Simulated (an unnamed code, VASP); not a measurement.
# InAs in VASP and in the unnamed code

```
In As
1.0
     0.00000    3.01302    3.01302
     3.01302    0.00000    3.01302
     3.01302    3.01302    0.00000
In As
1 1
Direct
  0.00000 0.00000 0.00000
  0.25000 0.25000 0.25000
```

The cell was built by a generator and isn't the measured one.

Alike in both runs: functional LDA; k mesh 12 × 12 × 12; occupations gaussian, width 0.1 eV; no spin polarisation.

The unnamed code relaxed the structure, and its values are those at the end. VASP's run is a single point on that final structure, the one shown.

|  | VASP | unnamed code |
| --- | --- | --- |
| version | VASP 6.6.1 | unnamed code |
| potentials or method | VASP PAW LDA potentials, release 64 (In_d, As) | scalar-relativistic, plane waves, PAW |
| plane-wave cutoff (eV) | 520 | 420 |
| valence electrons in the cell | 18 | 28 |

|  | VASP | unnamed code | unnamed code less VASP |
| --- | --- | --- | --- |
| gap on the k mesh at the Fermi level (eV) | none | none | - |
| pressure (GPa) | 0.1 | 0.0 | -0.14 |

A gap of «none» marks a metal or a gap that the smearing closes. The two sets of potentials don't hold the same shells in valence.

Caveats: this crystal is a semiconductor, whose small gap the functional closes, so the metal is an error of the method.

Time and hardware:

- unnamed code: 16 s of wall time on 4 threads of an AMD EPYC (Zen 3), started by `dft run input.yaml --threads 4 --pin off --max-ram 8192MiB --backend cpu --events-out ev --progress --plain --runs-dir out`.

Each run was timed once on a shared host, so it is rough. The unnamed code's time covers its whole relaxation, of 5 steps. The unnamed code was a development build. These times show the scale of the cost.
